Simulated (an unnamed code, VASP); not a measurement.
# GaP: VASP beside the unnamed code

Wanted: the spread between two codes on one cell, functional and k mesh. The cell is taken from a series of runs on this material, whose earlier steps may have relaxed, scaled, displaced or heated it; both programs get it as it stands.

Calculated with the unnamed code; plane waves, with VASP 6.6.1 beside it; LDA.

**1. Starting point**

The structure is cubic, space group F-43m (No. 216). Conventional cell: a = 5.390 Å, b = 5.390 Å, c = 5.390 Å, α = 90.00°, β = 90.00°, γ = 90.00°. Nearest to Ga lie 4 P at 2.33 Å. Nearest to P lie 4 Ga at 2.33 Å. Farther neighbours are not listed.

**2. VASP: single point, LDA**

With cell and atoms fixed, the geometry can't cause a difference; cores, projectors, grids and the points listed under the comparison can.

Lines of VASP's logs that name or quote its potential files are left out.

The input, INCAR:

```
SYSTEM = GaP
PREC = Accurate
ENCUT = 400
EDIFF = 1E-06
NELM = 120
ISMEAR = -1
SIGMA = 0.02
LREAL = Auto
ALGO = Normal
GGA = PW92
NBANDS = 168
LORBIT = 11
LWAVE = .FALSE.
LCHARG = .FALSE.
ISIF = 2
LASPH = .TRUE.
GGA_COMPAT = .FALSE.
EFERMI = MIDGAP
KPAR = 4
```

The input, POSCAR:

```
GaP
1.0
   -5.3897598443      5.3897598443     -5.3897598443
    5.3897598443      5.3897598443      5.3897598443
    5.3897598443     -5.3897598443     -5.3897598443
Ga P
16 16
Direct
    0.0000000000      0.0000000000      0.0000000000
    0.2500000000      0.5000000000      0.2500000000
    0.5000000000      0.0000000000      0.5000000000
    0.7500000000      0.5000000000      0.7500000000
    0.7500000000      0.2500000000      0.0000000000
    0.0000000000      0.7500000000      0.2500000000
    0.2500000000      0.2500000000      0.5000000000
    0.5000000000      0.7500000000      0.7500000000
    0.5000000000      0.5000000000      0.0000000000
    0.7500000000      0.0000000000      0.2500000000
    0.0000000000      0.5000000000      0.5000000000
    0.2500000000      0.0000000000      0.7500000000
    0.2500000000      0.7500000000      0.0000000000
    0.5000000000      0.2500000000      0.2500000000
    0.7500000000      0.7500000000      0.5000000000
    0.0000000000      0.2500000000      0.7500000000
    0.0000000000      0.2500000000      0.0000000000
    0.2500000000      0.7500000000      0.2500000000
    0.5000000000      0.2500000000      0.5000000000
    0.7500000000      0.7500000000      0.7500000000
    0.7500000000      0.5000000000      0.0000000000
    0.0000000000      0.0000000000      0.2500000000
    0.2500000000      0.5000000000      0.5000000000
    0.5000000000      0.0000000000      0.7500000000
    0.5000000000      0.7500000000      0.0000000000
    0.7500000000      0.2500000000      0.2500000000
    0.0000000000      0.7500000000      0.5000000000
    0.2500000000      0.2500000000      0.7500000000
    0.2500000000      0.0000000000      0.0000000000
    0.5000000000      0.5000000000      0.2500000000
    0.7500000000      0.0000000000      0.5000000000
    0.0000000000      0.5000000000      0.7500000000
```

The input, KPOINTS:

```
Automatic mesh
0
Gamma
4 4 4
0 0 0
```

PAW data sets: Ga_d and P (LDA family, release 64).

Launch:

```bash
mpirun -np 4 vasp_std
```

Numbers of over 12 decimals in the logs are rounded to 6 here.

Output:

```text
[banner, memory and clock lines left out]
running    4 mpi-ranks, on    1 nodes
[...]
|                                                                             |
|               ----> ADVICE to this user running VASP <----                  |
|                                                                             |
|     You enforced a specific xc type in the INCAR file but a different       |
|     [... a line on the potential file left out ...]
|     I HOPE YOU KNOW WHAT YOU ARE DOING!                                     |
|                                                                             |

 LDA part: xc-table for (Slater(with rela. corr.)+PW92), standard interpolation
 POSCAR, INCAR and KPOINTS ok, starting setup
[...]
entering main loop
       N       E                     dE             d eps       ncg     rms          rms(c)
DAV:   1     0.337818213654E+04    0.33782E+04   -0.10013E+05  2760   0.222E+03
DAV:   2     0.607901528278E+03   -0.27703E+04   -0.26923E+04  2800   0.647E+02
DAV:   3    -0.912713993477E+02   -0.69917E+03   -0.65065E+03  3224   0.218E+02
DAV:   4    -0.166891299368E+03   -0.75620E+02   -0.74161E+02  3288   0.693E+01
[...]
DAV:  12    -0.167196386577E+03    0.72160E-03   -0.21319E-03  3176   0.118E-01    0.308E-02
DAV:  13    -0.167196399710E+03   -0.13134E-04   -0.25788E-04  3488   0.308E-02    0.922E-03
DAV:  14    -0.167196399258E+03    0.45204E-06   -0.64387E-06  2616   0.647E-03
   1 F= -.16719640E+03 E0= -.16719640E+03  d E =-.572995E-16
```

OUTCAR, selected parts (step 2):

```text
  Total       -0.3306254     -0.3306254     -0.3306254     -0.0000000      0.0000000      0.0000000
  in kB       -0.8458212     -0.8458212     -0.8458212     -0.0000000      0.0000000      0.0000000
  external PRESSURE =      -0.8458212 kB  Pullay stress =       0.0000000 kB

 POSITION                                       TOTAL-FORCE (eV/Angst)
 -----------------------------------------------------------------------------------
      0.00000      0.00000      0.00000        -0.000000     -0.000000      0.000000
      2.69488      2.69488      0.00000        -0.000000     -0.000000      0.000000
      0.00000      0.00000     -5.38976        -0.000000     -0.000000      0.000000
      2.69488      2.69488     -5.38976        -0.000000     -0.000000      0.000000
     -2.69488      5.38976     -2.69488        -0.000000     -0.000000      0.000000
      5.38976      2.69488      2.69488        -0.000000     -0.000000     -0.000000
      2.69488      0.00000     -2.69488        -0.000000     -0.000000      0.000000
      5.38976      2.69488     -2.69488        -0.000000     -0.000000      0.000000
      0.00000      5.38976      0.00000        -0.000000     -0.000000      0.000000
     -2.69488      2.69488     -5.38976        -0.000000     -0.000000      0.000000
      5.38976      0.00000      0.00000         0.000000     -0.000000      0.000000
      2.69488     -2.69488     -5.38976        -0.000000     -0.000000      0.000000
      2.69488      5.38976      2.69488        -0.000000     -0.000000      0.000000
      0.00000      2.69488     -2.69488        -0.000000     -0.000000      0.000000
[...]
-----------------------------------------------------------------------------------
    total drift:                                0.000101      0.000103     -0.000101

  FREE ENERGIE OF THE ION-ELECTRON SYSTEM (eV)
  ---------------------------------------------------
  free  energy   TOTEN  =      -167.1963992582 eV

  energy  without entropy=     -167.1963992582  energy(sigma->0) =     -167.19639926

[... 3 further parts left out ...]
[key lines of the parts left out:]
E-fermi :   5.5759
```

The run ends at a pressure of -0.08 GPa.

**3. The unnamed code: single point, LDA**

The unnamed code runs on its default PAW (the set named soft_2) files.

The same cell, functional (in two slightly different forms), mesh and smearing now go to the unnamed code, which takes its cutoff from its data sets.

The input, input.yaml:

```yaml
crystal:
  lattice:
    - [-5.3897598443, 5.3897598443, -5.3897598443]
    - [5.3897598443, 5.3897598443, 5.3897598443]
    - [5.3897598443, -5.3897598443, -5.3897598443]
  atoms:
    - { symbol: Ga, position: [0.0, 0.0, 0.0] }
    - { symbol: Ga, position: [0.25, 0.5, 0.25] }
    - { symbol: Ga, position: [0.5, 0.0, 0.5] }
    - { symbol: Ga, position: [0.75, 0.5, 0.75] }
    - { symbol: Ga, position: [0.75, 0.25, 0.0] }
    - { symbol: Ga, position: [0.0, 0.75, 0.25] }
    - { symbol: Ga, position: [0.25, 0.25, 0.5] }
    - { symbol: Ga, position: [0.5, 0.75, 0.75] }
    - { symbol: Ga, position: [0.5, 0.5, 0.0] }
    - { symbol: Ga, position: [0.75, 0.0, 0.25] }
    - { symbol: Ga, position: [0.0, 0.5, 0.5] }
    - { symbol: Ga, position: [0.25, 0.0, 0.75] }
    - { symbol: Ga, position: [0.25, 0.75, 0.0] }
    - { symbol: Ga, position: [0.5, 0.25, 0.25] }
    - { symbol: Ga, position: [0.75, 0.75, 0.5] }
    - { symbol: Ga, position: [0.0, 0.25, 0.75] }
    - { symbol: P, position: [0.0, 0.25, 0.0] }
    - { symbol: P, position: [0.25, 0.75, 0.25] }
    - { symbol: P, position: [0.5, 0.25, 0.5] }
    - { symbol: P, position: [0.75, 0.75, 0.75] }
    - { symbol: P, position: [0.75, 0.5, 0.0] }
    - { symbol: P, position: [0.0, 0.0, 0.25] }
    - { symbol: P, position: [0.25, 0.5, 0.5] }
    - { symbol: P, position: [0.5, 0.0, 0.75] }
    - { symbol: P, position: [0.5, 0.75, 0.0] }
    - { symbol: P, position: [0.75, 0.25, 0.25] }
    - { symbol: P, position: [0.0, 0.75, 0.5] }
    - { symbol: P, position: [0.25, 0.25, 0.75] }
    - { symbol: P, position: [0.25, 0.0, 0.0] }
    - { symbol: P, position: [0.5, 0.5, 0.25] }
    - { symbol: P, position: [0.75, 0.0, 0.5] }
    - { symbol: P, position: [0.0, 0.5, 0.75] }
kpoints:
  mp_grid: { grid: [4, 4, 4] }
  band_path:
    path:
      - [[0.0, 0.0, 0.0], [0.5, 0.0, 0.0]]
      - [[0.0, 0.5, 0.0], [0.0, 0.0, 0.0], [0.0, 0.0, 0.5]]
      - [[0.5, 0.5, 0.5], [0.0, 0.0, 0.0]]
    npoints: 10
hamiltonian:
  xc: lda
scf:
  occupations: { method: fermi_dirac, width: 0.02 }
  n_extra_bands: 14
output:
  eigenvalues: true
  write_density: true
  write_potential: true
  elf: true
  volumetric_format: npy
```

Launch:

```bash
dft run input.yaml --threads 2 --pin off --max-ram 92160MiB --backend cuda --devices 1 --max-vram 13GiB --events-out ev --progress --plain --runs-dir out
```

Output:

```text
scf.n_extra_bands = 14 over 144 filled bands (N_el = 288.0): the run solves 158 bands
GPUs: using 1 of 1 available (devices: 1).
Engine: dft, x86_64-unknown-linux-gnu
Pseudopotentials: kind: paw
Pseudopotential: Ga, paw, valence charge 13, recommended cutoff 420 eV (normal), Ga.paw
Pseudopotential: P, paw, valence charge 5, recommended cutoff 420 eV (normal), P.paw
Functional definition: SPW92
  exchange = slater_x
  correlation = pw_c
device memory: the entry about to start is reckoned to put 6.2 GiB on a device that reports 60.4 GiB free (of which the cap on the GPU budget leaves the run 13.0 GiB)
GPU FFT provider: cuFFT
GPU libraries: cuBLAS 13.8.2, cuFFT 12.4.0, cuSOLVER 12.3.4
Crystal: 32 atoms, lattice volume = 626.280 Å³
Basis set: ecut = 420 eV, 12215 PW (Γ)
Bands: 158, of which v1, the nominal top of the filled ones, is band 144 counted from 1 (143 counted from 0)
Symmetry: 384 space group operations
Space group: F-43m (ITA 216), of the structure as read, at distance tolerance 8.6e-5 Å
k-points: 8 of 64 (time reversal used)
Non-local potential: Ga, projectors of the file, l = 0: 2, l = 1: 2, l = 2: 3, l = 3: 1
Non-local potential: P, projectors of the file, l = 0: 2, l = 1: 2, l = 2: 2
PAW form: soft (Blöchl's): semilocal exchange-correlation on the pseudo side does not see the compensation charge
PAW frozen core: Ga, regenerated for the run's functional, and the local potential with it (the file was generated under x = pbe(κ = 0.804, μ = 0.219515), c = pbe(β = 0.066725))
PAW frozen core: P, regenerated for the run's functional, and the local potential with it (the file was generated under x = pbe(κ = 0.804, μ = 0.219515), c = pbe(β = 0.066725))
PAW one-centre angular grid: Ga, 590 points (default); XC on 64 Gauss nodes
PAW one-centre angular grid: P, 110 points (default); XC on 64 Gauss nodes
Initial density: superposition of atomic densities (neutral atoms: chi_scale 0, normalization atom), corrected by the library's trained network
Initial wavefunctions: pseudopotential atomic-orbital guess
GPU buffer pool allocated for 262144 grid points (all kernels)
GPU transforms: local potential and band sums: pruned to the plane-wave sphere, on 64×64×64
Functional: x = slater, c = lda
SCF iter   1: F=—  HF=-70940.375568 eV  |F-HF|=—  |Δ(HF+E_count)|=         —  Δρ=6.88e-3  dr2=2.54e-1  ethr=1.77e-3  ⟨swp⟩=8.0  Hψ=5277  notcnv=0
preconditioner: auto → Resta (q_TF=auto, 2.397 Å⁻¹)  ε∞=4.7  [insulator: Δε(μ)=1.371 eV  Ē_g=13.097 eV  σ=0.020 eV  W_gap=1.00  n_scr=140 (ndim 8)  ℏωp=25.2 eV  f_vac=0.010  D(μ)=0.00/eV (n_scr^D=0)  ε∞_Penn≈4.7]
SCF iter   2: F=—  HF=-70940.308971 eV  |F-HF|=—  |Δ(HF+E_count)|=   6.66e-2  Δρ=3.32e-3  dr2=6.06e-2  ethr=8.83e-5  ⟨swp⟩=2.2  Hψ=1887  notcnv=0  defer=57
SCF iter   3: F=—  HF=-70940.294730 eV  |F-HF|=—  |Δ(HF+E_count)|=   1.42e-2  Δρ=6.51e-4  dr2=1.98e-3  ethr=2.10e-5  ⟨swp⟩=2.4  Hψ=1775  notcnv=0  defer=57
SCF iter   4: F=—  HF=-70940.294487 eV  |F-HF|=—  |Δ(HF+E_count)|=   2.42e-4  Δρ=2.96e-4  dr2=5.29e-4  ethr=6.87e-7  ⟨swp⟩=2.2  Hψ=2383  notcnv=0  defer=57
SCF iter   5: F=—  HF=-70940.293331 eV  |F-HF|=—  |Δ(HF+E_count)|=   1.16e-3  Δρ=8.54e-5  dr2=5.83e-5  ethr=1.84e-7  ⟨swp⟩=2.1  Hψ=2347  notcnv=0  defer=57
SCF iter   6: F=—  HF=-70940.293831 eV  |F-HF|=—  |Δ(HF+E_count)|=   5.00e-4  Δρ=1.47e-5  dr2=1.60e-6  ethr=2.02e-8  ⟨swp⟩=3.0  Hψ=2407  notcnv=0  defer=57
SCF iter   7: F=-70940.293832 eV  HF=-70940.293832 eV  |F-HF|=1.29e-8  |Δ(HF+E_count)|=   4.42e-7  Δρ=2.88e-6  dr2=4.20e-8  ethr=3.47e-11  ⟨swp⟩=8.0  Hψ=5656  notcnv=0
SCF 1 converged in 7 iterations: F = -70940.293832 eV  dr2 = 4.20e-8
  greatest PAW one-centre occupation: 0.994 electrons in one spin orbital (limit 2), on the Ga atom at site 15 (counted from 0), in its partial waves of l = 2
device memory: the entry about to start is reckoned to put 5.3 GiB on a device that reports 57.4 GiB free (of which the cap on the GPU budget leaves the run 13.0 GiB)
NSCF: frozen V_eff on 43 k-points
SCF converged after 7 iterations
Free energy (F): -70940.293832 eV
Harris-Foulkes:  -70940.293832 eV  (|F-HF|=1.29e-8)
Internal energy: -70940.293832 eV  (E = F + TS)
E sigma→0 (E₀):  -70940.293832 eV
Fermi energy:    7.979606 eV
--- Per-component energies (eV) ---
  E_band       = -931.353679
  E_kinetic    = 3003.320031
  E_local      = -34932.454827  (includes V_loc(G=0)·N_el)
  E_nonlocal   = 7392.537382
  E_hartree    = 16140.628282
  E_xc         = -2090.824348
  E_vxc        = -1925.877669  (∫ρ·V_xc dr)
  E_paw        = -39244.025877  (= ΣΔE_a)
  E_vpaw       = -6750.115818  (= ΣTr[D̂ρ^β])
  E_aug_tail   = -0.002039  (compensation charges beyond the density's cutoff)
  E_ewald      = -21239.005739
  E_core_change = 29.533302  (= ΣΔE_core)
  E_smearing   = -0.000000  (= −TS)
  E_closure    = -0.000000  (closes the sum)
  Σ components = -70940.293832   (vs F -70940.293832, Δ=0.00e0)
--- Band table (eV; the first three rows and the last of 8) ---
  k-point 0: bands = [... 140 lower, 5.9987, 7.2711, 7.2711, 7.2711, 8.7015, 8.7015, 8.7015, 8.9173, ... 10 higher]
  k-point 1: bands = [... 140 lower, 6.1080, 6.5685, 6.8443, 7.2074, 8.9184, 8.9978, 8.9978, 9.4505, ... 10 higher]
  k-point 2: bands = [... 140 lower, 5.8246, 5.8246, 6.9863, 6.9863, 9.2804, 9.2804, 9.9465, 9.9465, ... 10 higher]
  k-point 7: bands = [... 140 lower, 6.0911, 6.0911, 6.0911, 6.0911, 8.8758, 8.8758, 8.8758, 8.8758, ... 10 higher]
```

It took 12 s on 1 × NVIDIA H100 80GB HBM3 (shared by up to 6 runs) with 2 threads of AMD EPYC 7R13 (Zen 3), shared host; peak memory 1.3 GiB.

Reading the cycles: dr2 is the Hartree energy of the density residual (eV), the measure of convergence; HF is the Harris–Foulkes estimate of the energy, which meets the free energy F at convergence.

**4. Side by side**

Known differences besides the potentials themselves: the cutoff is 420 eV in the unnamed code and 400 eV in VASP (PREC = Accurate, projectors in real space); VASP's log shows a relativistic correction to its local exchange, the unnamed code's none. Total energies have different zeros and are not compared.

The two programs side by side:

| quantity | unnamed code | VASP | difference |
| --- | --- | --- | --- |
| gap on the k mesh (eV) | 1.430 | 1.432 | -0.002 |

A gap on the mesh is an upper bound, since the band edges may lie between its points.

**5. Results**

```json
{
  "difference in gap on the k mesh (single point, LDA)": "-0.0016 eV"
}
```

The difference in gap on the k mesh is -0.0016 eV (single point, LDA), within the 0.08 eV picked in this series as the mark of a large difference. Such differences can come from data sets, numerical settings and the points named under the comparisons, not from the functional's error against experiment.

[Lines on the potential files, build, host, timing and source positions are cut from VASP's logs without a mark.]

[Logs are printed without paths, hosts, clocks, repeated set-up lines and the standing remarks that a program may print on its own settings, such as how far it seeks lower states.]

[Hosts, paths, dates, database ids (printed as entryN), source tags and the programs' standing remarks are cut or masked in the printed files.]

[VASP runs that did not converge can be left out without a line of their own.]
